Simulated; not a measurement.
# Equation of state of lithium, beta-Sn type

The calculation used DFT, RPBE, plane waves (420 eV) with PAW, scalar-relativistic. The PAW files were generated under PBE, with cores re-solved for the functional.

The cell is scaled uniformly from the relaxed one, with fractional coordinates and shape fixed. Energies are extrapolated to zero smearing, pressures are those at the given smearing. Because the bonds are stretched with the cell, B₀ of this curve lies above the true bulk modulus of such a structure. Magnetic state: spin not included.

```json
{"V (Å³/atom)": "18.659", "E − E₀ (meV/atom)": "13.7", "P (GPa)": "1.94"}
{"V (Å³/atom)": "19.507", "E − E₀ (meV/atom)": "5.7", "P (GPa)": "1.18"}
{"V (Å³/atom)": "20.355", "E − E₀ (meV/atom)": "1.3", "P (GPa)": "0.54"}
{"V (Å³/atom)": "21.203", "E − E₀ (meV/atom)": "0.0", "P (GPa)": "0.00"}
{"V (Å³/atom)": "22.052", "E − E₀ (meV/atom)": "1.3", "P (GPa)": "-0.45"}
{"V (Å³/atom)": "22.900", "E − E₀ (meV/atom)": "4.9", "P (GPa)": "-0.83"}
{"V (Å³/atom)": "23.748", "E − E₀ (meV/atom)": "10.2", "P (GPa)": "-1.15"}
```

Fit a third-order Birch-Murnaghan equation.

V₀ = 21.17 Å³/atom, B₀ = 12.4 GPa, B₀′ = 3.3.

Cost: 7 timed runs behind this (RPBE equation of state; inputs of 2 atoms) took 3.6 to 5.2 s of wall time each (median 3.8 s), on 2 threads of Arm Neoverse V2. Launch command: `dft run input.yaml --threads 2 --pin off --max-ram 5120MiB --backend cpu --events-out ev --progress --plain --runs-dir out`. The hosts were shared, and the program was a development build.
